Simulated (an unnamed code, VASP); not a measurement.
# P (blue phosphorene bilayer, AA) in two plane-wave programs, part 2 of 2

Wanted: the spread between two codes on one cell, functional and k mesh. Of the first pair: The structure shown is the start of the unnamed-code relaxation below; VASP solves that cell, so the two are compared at the walk's first step.

VASP 6.6.1 and the unnamed code.

So far: Starting point; the unnamed code: relaxation, LDA; VASP: single point, LDA, start cell, pair 1.

## Step 3: VASP: single point, LDA, start cell, pair 1 (continued)

Level of this step: LDA; plane waves and PAW (P) (VASP).

Numbers of over 12 decimals in the logs are rounded to 6 here.

From OUTCAR (step 3):

```text
ion  position               nearest neighbor table
   1  0.667  0.333  0.433-   2 2.26   2 2.26   2 2.26
   2  0.333  0.667  0.462-   1 2.26   1 2.26   1 2.26
   3  0.667  0.333  0.538-   4 2.26   4 2.26   4 2.26
   4  0.333  0.667  0.567-   3 2.26   3 2.26   3 2.26

  LATTYP: Found a hexagonal cell.
 ALAT       =     3.2800000000
 C/A-ratio  =    12.9207317073

 Subroutine GETGRP returns: Found 12 space group operations
 (whereof 12 operations were pure point group operations)

The static configuration has the point symmetry D_3d.

 Found     19 irreducible k-points:

   k-points           NKPTS =     19   k-points in BZ     NKDIM =     19   number of bands    NBANDS=     16

   dimension x,y,z NGX =    24 NGY =   24 NGZ =  280
   dimension x,y,z NGXF=    48 NGYF=   48 NGZF=  560

   ENCUT  =  400.0 eV  29.40 Ry    5.42 a.u.   5.35  5.35 69.11*2*pi/ulx,y,z

   NELECT =      20.0000    total number of electrons

 k-points in reciprocal lattice and weights: Automatic mesh
   0.00000000  0.00000000  0.00000000       0.007
   0.08333333 -0.00000000  0.00000000       0.042
   0.16666667  0.00000000  0.00000000       0.042
   0.25000000  0.00000000  0.00000000       0.042
   0.33333333 -0.00000000  0.00000000       0.042
   0.41666667  0.00000000  0.00000000       0.042
   0.50000000  0.00000000  0.00000000       0.021
   0.08333333  0.08333333  0.00000000       0.042
   0.16666667  0.08333333  0.00000000       0.083
[...]
0.33333333  0.25000000  0.00000000       0.083
   0.33333333  0.33333333  0.00000000       0.014

 dipolmoment           0.000000      0.000000     -0.000000 electrons x Angstroem

 average (electrostatic) potential at core
       1 -93.2520       2 -93.2637       3 -93.2637       4 -93.2520

 E-fermi :  -2.9952

 k-point     1 :       0.0000    0.0000    0.0000
  band No.  band energies     occupation
    ...
      6      -4.3010      2.00000
      7      -4.3010      2.00000
      8      -4.2540      2.00000
      9      -4.2540      2.00000
     10      -3.5891      1.99999
     11      -0.4821      0.00000
     12      -0.4055      0.00000
     13      -0.2929      0.00000
     14      -0.2929      0.00000
     15      -0.2720      0.00000
    ...

 k-point     2 :       0.0833   -0.0000    0.0000
  band No.  band energies     occupation
    ...
      6      -5.1881      2.00000
      7      -5.0765      2.00000
      8      -4.5510      2.00000
      9      -4.5003      2.00000
     10      -3.5355      1.99996
     11      -0.6354      0.00000
     12      -0.5897      0.00000
     13       0.0201      0.00000
     14       0.0428      0.00000
     15       0.3901      0.00000
    ...

 k-point     3 :       0.1667    0.0000    0.0000
  band No.  band energies     occupation
    ...
      6      -6.7415      2.00000
      7      -5.0892      2.00000
      8      -5.0329      2.00000
      9      -4.9794      2.00000
     10      -3.4846      1.99989
     11      -1.3464      0.00000
     12      -1.2218      0.00000
     13       0.6045      0.00000
     14       0.7158      0.00000
     15       1.3174      0.00000
    ...

  Total       -2.1254171     -2.1254166     -0.8277501      0.0000000      0.0000000      0.0000000
  in kB       -8.6241345     -8.6241325     -3.3586954      0.0000000      0.0000000      0.0000000
  external PRESSURE =      -6.8689875 kB  Pullay stress =       0.0000000 kB

  energy-cutoff  :      400.00
  volume of cell :      394.86
      direct lattice vectors                 reciprocal lattice vectors
     3.280000000  0.000000000  0.000000000     0.304878049  0.176021444  0.000000000
    -1.640000000  2.840563000  0.000000000     0.000000000  0.352042887  0.000000000
     0.000000000  0.000000000 42.380000000     0.000000000  0.000000000  0.023596036

 POSITION                                       TOTAL-FORCE (eV/Angst)
 -----------------------------------------------------------------------------------
      1.64000      0.94685     18.35000         0.000000      0.000000      0.287588
      0.00000      1.89371     19.59000        -0.000000      0.000000     -0.253915
      1.64000      0.94685     22.79000         0.000000     -0.000000      0.253915
      0.00000      1.89371     24.03000        -0.000000      0.000000     -0.287588
 -----------------------------------------------------------------------------------
    total drift:                               -0.000529     -0.000000     -0.000000

  FREE ENERGIE OF THE ION-ELECTRON SYSTEM (eV)
  ---------------------------------------------------
  free  energy   TOTEN  =       -23.7313791139 eV

  energy  without entropy=      -23.7313622583  energy(sigma->0) =      -23.73137069

 vacuum level on the upper side and lower side of the slab         2.223         2.223

 total charge
# of ion       s       p       d       tot
------------------------------------------
    1        1.100   1.354   0.000   2.454
    2        1.100   1.352   0.000   2.452
    3        1.100   1.352   0.000   2.452
    4        1.100   1.354   0.000   2.454
--------------------------------------------------
tot          4.400   5.413   0.000   9.813

[... 3 further parts left out ...]
```

## Step 4: Comparison

Known differences besides the potentials themselves: the unnamed code cuts the interaction across the vacuum, VASP repeats the sheet with a dipole correction (LDIPOL); the cutoff is 420 eV in the unnamed code and 400 eV in VASP; VASP's log shows a relativistic correction to its local exchange, the unnamed code's none. Total energies have different zeros and are not compared.

Forces (eV/Å; atoms numbered as in POSCAR):

```
atom       unnamed x, y, z          VASP x, y, z
  P1   0.000, 0.000, 0.204   0.000, 0.000, 0.288
  P2  0.000, 0.000, -0.169  0.000, 0.000, -0.254
  P3   0.000, 0.000, 0.169   0.000, 0.000, 0.254
  P4  0.000, 0.000, -0.204  0.000, 0.000, -0.288
```

The forces differ by 49 meV/Å r.m.s., which is 31.1 % of the r.m.s. force of 0.157 eV/Å (both taken over all components). Where the cell holds vacuum, a pressure given here is an average over it and none of the material.

## Step 5: unnamed code: relaxation, LDA

This run makes the geometry at which the two programs are then compared.

The structure compared here is the end of the unnamed-code relaxation.

This is the run of step 2 again, met here at its other cell.

## Step 6: VASP: single point, LDA, relaxed cell, pair 2

The same cell, functional (in two slightly different forms), mesh and smearing now go to VASP, with its own data sets.

Input file INCAR:

```
SYSTEM = P
PREC = Accurate
ENCUT = 400
EDIFF = 1E-06
NELM = 120
ISMEAR = -1
SIGMA = 0.05
LREAL = .FALSE.
ALGO = Normal
GGA = PW92
NBANDS = 16
LORBIT = 11
LWAVE = .FALSE.
LCHARG = .FALSE.
ISIF = 2
LDIPOL = .TRUE.
IDIPOL = 3
DIPOL = 0.5 0.5 0.5
LVHAR = .TRUE.
LASPH = .TRUE.
GGA_COMPAT = .FALSE.
EFERMI = MIDGAP
NELMDL = -8
```

Input file POSCAR:

```
P
1.0
    3.2209337385      0.0000000000      0.0000000000
   -1.6104668692      2.7894104414      0.0000000000
    0.0000000000      0.0000000000     42.3799999985
P
4
Direct
    0.6666666667      0.3333333333      0.4338212305
    0.3333333334      0.6666666666      0.4631045516
    0.6666666667      0.3333333333      0.5368954484
    0.3333333334      0.6666666666      0.5661787695
```

Input file KPOINTS:

```
Automatic mesh
0
Gamma
12 12 1
0 0 0
```

Potentials, in the order of the species: P (LDA family, release 64).

Command:

```console
$ mpirun -np 1 vasp_std
```

The program printed:

```text
[banner, memory and clock lines left out]
running    1 mpi-ranks, on    1 nodes
[...]
[... a notice as in an earlier step ...]

 LDA part: xc-table for (Slater(with rela. corr.)+PW92), standard interpolation
 POSCAR, INCAR and KPOINTS ok, starting setup
[...]
entering main loop
       N       E                     dE             d eps       ncg     rms          rms(c)
DAV:   1     0.138764138082E+03    0.13876E+03   -0.53884E+03   608   0.692E+02
DAV:   2    -0.849562901300E+01   -0.14726E+03   -0.13475E+03   984   0.143E+02
DAV:   3    -0.237311811386E+02   -0.15236E+02   -0.15179E+02   784   0.611E+01
DAV:   4    -0.240726104505E+02   -0.34143E+00   -0.34045E+00   880   0.115E+01
[...]
DAV:  22    -0.237738187312E+02   -0.13641E-05   -0.18788E-08   520   0.726E-04    0.375E-04
DAV:  23    -0.237738221391E+02   -0.34079E-05   -0.11921E-07   560   0.792E-04    0.273E-04
DAV:  24    -0.237738225458E+02   -0.40666E-06   -0.56467E-09   488   0.268E-04
   1 F= -.23773823E+02 E0= -.23773810E+02  d E =-.247411E-04
```

OUTCAR, selected parts (step 6):

```text
  Total       -0.1560912     -0.1560912     -0.2359649     -0.0000000      0.0000000     -0.0000000
  in kB       -0.6568009     -0.6568009     -0.9928938     -0.0000000      0.0000000     -0.0000000
  external PRESSURE =      -0.7688319 kB  Pullay stress =       0.0000000 kB

 POSITION                                       TOTAL-FORCE (eV/Angst)
 -----------------------------------------------------------------------------------
      1.61047      0.92980     18.38534         0.000000     -0.000000      0.092679
      0.00000      1.85961     19.62637        -0.000000      0.000000     -0.093915
      1.61047      0.92980     22.75363         0.000000      0.000000      0.093915
      0.00000      1.85961     23.99466         0.000000      0.000000     -0.092679
 -----------------------------------------------------------------------------------
    total drift:                               -0.000000      0.000000      0.000000

  FREE ENERGIE OF THE ION-ELECTRON SYSTEM (eV)
  ---------------------------------------------------
  free  energy   TOTEN  =       -23.7738225458 eV

  energy  without entropy=      -23.7737978047  energy(sigma->0) =      -23.77381018

[... 1 part as in an earlier step ...]

[... 2 further parts left out ...]
[key lines of the parts left out:]
E-fermi :  -2.9602
```

## Step 7: Side by side

Compared:

```
              quantity  unnamed  VASP  difference
gap on the k mesh (eV)   0.809  0.823      -0.014
```

Forces (eV/Å; atoms numbered as in POSCAR):

```
atom       unnamed x, y, z          VASP x, y, z
  P1   0.000, 0.000, 0.000   0.000, 0.000, 0.093
  P2   0.000, 0.000, 0.001  0.000, 0.000, -0.094
  P3  0.000, 0.000, -0.001   0.000, 0.000, 0.094
  P4   0.000, 0.000, 0.000  0.000, 0.000, -0.093
```

The forces differ by 54 meV/Å r.m.s., where the r.m.s. force is 0.000 eV/Å in the unnamed code and 0.054 eV/Å in VASP: the atoms lie near their places of rest in the unnamed code, so a percentage would say little (all taken over all components). A gap on the mesh is an upper bound, since the band edges may lie between its points. Where the cell holds vacuum, a pressure given here is an average over it and none of the material.

## Step 8: Summary of results

```json
{
 "r.m.s. force difference (single point, LDA, start cell, pair 1)": "49 meV/Å",
 "r.m.s. force difference (single point, LDA, relaxed cell, pair 2)": "54 meV/Å"
}
```

The r.m.s. force difference is 54 meV/Å (single point, LDA, relaxed cell, pair 2), beyond the 12 meV/Å picked in this series as the mark of a large difference. What causes the difference of the single point, LDA, start cell, pair 1 pair stays open here. What causes the difference of the single point, LDA, relaxed cell, pair 2 pair stays open here. How closely two codes agree says nothing of how well the functional describes the real material.

[Lines on the potential files, build, host, timing and source positions are cut from VASP's logs without a mark.]

[Logs are printed without paths, hosts, clocks, repeated set-up lines and the standing remarks that a program may print on its own settings, such as how far it seeks lower states.]

[Hosts, paths, dates, database ids (printed as entryN), source tags and the programs' standing remarks are cut or masked in the printed files.]

[VASP runs that did not converge can be left out without a line of their own.]
